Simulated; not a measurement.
input.yaml

```yaml
crystal:
  lattice:
    - [0.0, 2.9829811641, 2.9829811641]
    - [2.9829811641, 0.0, 2.9829811641]
    - [2.9829811641, 2.9829811641, 0.0]
  atoms:
    - { symbol: Hf, position: [0.125, 0.125, 0.125] }
    - { symbol: Hf, position: [0.875, 0.875, 0.875] }
hamiltonian:
  xc: lda
  pseudopotentials:
    kind: paw
    paw:
      Hf: "pseudopotentials/Hf.paw"
basis:
  ecutwfc: 420
  fft_grid_basis: typed
kpoints:
  mp_grid: { grid: [10, 10, 10], shift: [0, 0, 0] }
magnetization:
  spin_polarized: false
scf:
  occupations: { method: fermi_dirac, width: 0.1 }
  lower_state_search: "off"
output:
  stress: true
```

Terminal output

```
Warning: the record states the generating functional pbe (its physics header spells it `PBE`), which answers neither for hamiltonian.xc's functional nor for the lda family's — results may be inconsistent (PPs are generated against a specific XC)
Engine: dft, aarch64-unknown-linux-gnu
Pseudopotentials: kind: paw
Pseudopotential: Hf, paw, valence charge 26, recommended cutoff 420 eV (normal) 
Functional definition: SPW92
  exchange = slater_x
  correlation = pw_c
Crystal: 2 atoms, lattice volume = 53.086 Å³
Basis set: ecut = 420 eV, 1037 PW (Γ)
Bands: 32, of which v1, the nominal top of the filled ones, is band 26 counted from 1 (25 counted from 0)
Symmetry: 48 space group operations
Space group: Fd-3m (ITA 227), of the structure as read, at distance tolerance 3.8e-5 Å
k-points: 47 of 1000
Non-local potential: Hf, projectors of the file, l = 0: 3, l = 1: 2, l = 2: 2, l = 3: 3
PAW form: soft (Blöchl's): semilocal exchange-correlation on the pseudo side does not see the compensation charge
PAW frozen core: Hf, regenerated for the run's functional, and the local potential with it (the file was generated under x = pbe(κ = 0.804, μ = 0.2195149727645171), c = pbe(β = 0.06672455060314922))
PAW one-centre angular grid: Hf, 590 points (default); XC on 64 Gauss nodes
Initial density: superposition of atomic densities (neutral atoms: chi_scale 0, normalization atom), corrected by the library's trained network
Initial wavefunctions: pseudopotential atomic-orbital guess
Functional: x = slater, c = lda
SCF iter   1: F=—  HF=-30948.213452 eV  |F-HF|=—  |Δ(HF+E_count)|=         —  Δρ=8.46e-3  dr2=1.96e-2  ethr=1.77e-3  ⟨swp⟩=5.2  Hψ=5075  notcnv=0
SCF iter   2: F=—  HF=-30948.205973 eV  |F-HF|=—  |Δ(HF+E_count)|=   7.48e-3  Δρ=1.36e-3  dr2=5.20e-4  ethr=3.77e-5  ⟨swp⟩=2.1  Hψ=2959  notcnv=0
SCF iter   3: F=—  HF=-30948.205996 eV  |F-HF|=—  |Δ(HF+E_count)|=   2.30e-5  Δρ=2.83e-4  dr2=3.56e-5  ethr=1.00e-6  ⟨swp⟩=2.1  Hψ=2747  notcnv=0
SCF iter   4: F=—  HF=-30948.206009 eV  |F-HF|=—  |Δ(HF+E_count)|=   1.27e-5  Δρ=2.24e-4  dr2=1.74e-5  ethr=6.84e-8  ⟨swp⟩=3.2  Hψ=3324  notcnv=0
SCF iter   5: F=—  HF=-30948.205973 eV  |F-HF|=—  |Δ(HF+E_count)|=   3.55e-5  Δρ=2.40e-5  dr2=1.51e-7  ethr=3.35e-8  ⟨swp⟩=2.2  Hψ=2755  notcnv=0
SCF iter   6: F=-30948.205973 eV  HF=-30948.205973 eV  |F-HF|=3.20e-10  |Δ(HF+E_count)|=   1.40e-7  Δρ=1.76e-6  dr2=8.44e-10  ethr=1.92e-10  ⟨swp⟩=5.6  Hψ=6693  notcnv=0
SCF 1 converged in 6 iterations: F = -30948.205973 eV  dr2 = 8.44e-10
SCF converged after 6 iterations
Free energy (F): -30948.205973 eV
Harris-Foulkes:  -30948.205973 eV  (|F-HF|=3.20e-10)
Internal energy: -30948.079688 eV  (E = F + TS)
E sigma→0 (E₀):  -30948.142831 eV
Entropy (-TS):   -0.126286 eV (-63.143 meV/atom)
Fermi energy:    15.393581 eV
--- Per-component energies (eV) ---
  E_band       = -152.873523
  E_kinetic    = 866.460074
  E_local      = -12348.358914  (includes V_loc(G=0)·N_el)
  E_nonlocal   = -2463.902968
  E_hartree    = 5755.813936
  E_xc         = -598.251745
  E_vxc        = -537.004447  (∫ρ·V_xc dr)
  E_paw        = -13375.567996  (= ΣΔE_a)
  E_vpaw       = 2818.305243  (= ΣTr[D̂ρ^β])
  E_aug_tail   = -0.000003  (compensation charges beyond the density's cutoff)
  E_ewald      = -8789.186558
  E_core_change = 4.914485  (= ΣΔE_core)
  E_smearing   = -0.126286  (= −TS)
  E_closure    = 0.000000  (closes the sum)
  Σ components = -30948.205973   (vs F -30948.205973, Δ=0.00e0)
--- Stress (GPa, compression-positive) ---
        5.199803      -0.000000       0.000000
        0.000000       5.199803      -0.000000
       -0.000000       0.000000       5.199803
  P = ⅓ Tr σ = 5.1998 GPa (51.998 kbar)
```

The run behind this (2 atoms in its input) took 1.8 s on 2 threads (processor not recorded). The program was a development build.
